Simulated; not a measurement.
All numbers below come from DFT PBE, scalar-relativistic, plane waves, PAW. All cells share a 420 eV cutoff and Γ-centred k meshes spaced at most about 0.3 Å⁻¹ (about 0.25 or finer for metals, 2π included). No spin polarisation.

Temperature and zero-point effects are left out.

Two relaxed structures of Cd2ReGe2Se:

A.

Space group P-6m2 (No. 187). a = 3.962 Å, b = 3.962 Å, c = 9.533 Å, α = 90.00°, β = 90.00°, γ = 120.00°
| atom | site | symmetry | x | y | z |
| --- | --- | --- | --- | --- | --- |
| Cd | 2g | 3m. | 0.0000 | 0.0000 | 0.3161 |
| Re | 1a | -6m2 | 0.0000 | 0.0000 | 0.0000 |
| Ge | 2h | 3m. | 0.3333 | 0.6667 | 0.1291 |
| Se | 1d | -6m2 | 0.3333 | 0.6667 | 0.5000 |

B.

Space group P-6m2 (No. 187). a = 3.993 Å, b = 3.993 Å, c = 9.267 Å, α = 90.00°, β = 90.00°, γ = 120.00°
```
atom  site  symmetry       x       y       z
  Cd    2g       3m.  0.0000  0.0000  0.6809
  Re    1a      -6m2  0.0000  0.0000  0.0000
  Ge    2h       3m.  0.3333  0.6667  0.8678
  Se    1f      -6m2  0.6667  0.3333  0.5000
```

Problem. Which is lower in energy, and by how much?

Solution. B is lower, by 43 meV/atom. A has space group P-6m2 (No. 187), 21.6 Å³/atom and no gap on its mesh; B has space group P-6m2 (No. 187), 21.3 Å³/atom and no gap. Counting Ge or Se atoms around Cd and Re (for each partner element, those within 1.25 times its shortest distance or 1.15 times the sum of covalent radii, where it is the nearest in units of that sum or under 1.3), A and B both have Cd 6, Re 6. A and B both hold Ge–Ge pairs. Even the lower one lies +0.10 eV/atom against the reference forms of the elements (uncorrected), so neither is stable at this level. Both come from invented guesses.

Spin–orbit coupling, which can matter for Re, is left out. A magnetic state wasn't ruled out in cells without spin, among them P-6m2 at 21.6 Å³/atom, P-6m2 at 21.3 Å³/atom. Cells relaxed within their symmetry can be saddle points.
